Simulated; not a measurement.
# Relaxing magnesium (omega (AlB2-type))

Theory: DFT, revPBE, plane waves (420 eV) with PAW, scalar-relativistic. (PAW data from PBE, frozen cores regenerated.)

k-point mesh 7×7×10, Fermi-Dirac smearing 0.1 eV, no spin polarisation. Cell and atoms relax.

Starting structure:

```
CELL_PARAMETERS angstrom
5.08280 0.00000 0.00000
-2.54140 4.40183 0.00000
0.00000 0.00000 3.11576
ATOMIC_POSITIONS crystal
Mg 0.00000 0.00000 0.00000
Mg 0.33333 0.66667 0.50000
Mg 0.66667 0.33333 0.50000
```

**Question.** The pressure at the start is 1.0 GPa. By how much does the volume change?

**Answer.** From 23.24 to 23.92 Å³ per atom, 3.0 %. The final cell has a = 5.150 Å, c = 3.124 Å (c/a = 0.607).

**Question.** How much energy does the relaxation gain?

**Answer.** 2.6 meV per atom.

Path of the relaxation (the plane waves are chosen anew near the end, which can shift the energy a little):

| step | E − E(final) (meV/atom) | V (Å³/atom) | P (GPa) | max force (eV/Å) |
| --- | --- | --- | --- | --- |
| 0 | 2.62 | 23.237 | 1.03 | 0.000 |
| 1 | 0.12 | 23.785 | 0.20 | 0.000 |
| 2 | 0.02 | 23.922 | 0.01 | 0.000 |
| 3 | 0.00 | 23.922 | 0.01 | 0.000 |

Cost: the revPBE relaxation behind this (3 atoms in its input) needed 6.1 s on 2 threads of Arm Neoverse V1. The host was shared with other jobs. The program was a development build.
